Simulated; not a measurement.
Relaxing zirconium (simple cubic)

Computed with DFT, PBEsol, plane waves (420 eV) with PAW, scalar-relativistic. (PAW data from PBE, frozen cores regenerated.)

k-point mesh 11×11×11, Fermi-Dirac smearing 0.1 eV, no spin polarisation. Cell and atoms relax.

Starting structure:

```
Zr
1.0
     2.92959    0.00000    0.00000
     0.00000    2.92959    0.00000
     0.00000    0.00000    2.92959
Zr
1
Direct
  0.00000 0.00000 0.00000
```

**Question.** What cell does the relaxation end in?

**Answer.** Pm-3m with a = 2.864 Å; 23.50 Å³ per atom against 25.14 at the start (-6.5 %).

**Question.** How much energy does the relaxation gain?

**Answer.** 23.8 meV per atom.

Path of the relaxation (the plane waves are chosen anew near the end, which can shift the energy a little):

```
step  E − E(final) (meV/atom)  V (Å³/atom)  P (GPa)  max force (eV/Å)
   0                    23.80       25.143    -4.39             0.000
   1                     9.54       22.522     3.31             0.000
   2                    -0.05       23.579    -0.26             0.000
   3                    -0.12       23.499    -0.01             0.000
   4                     0.00       23.499    -0.01             0.000
```

Cost: the PBEsol relaxation behind this took 2.6 s on 2 threads of Arm Neoverse V1. The host was shared with other jobs. The program was a development build.
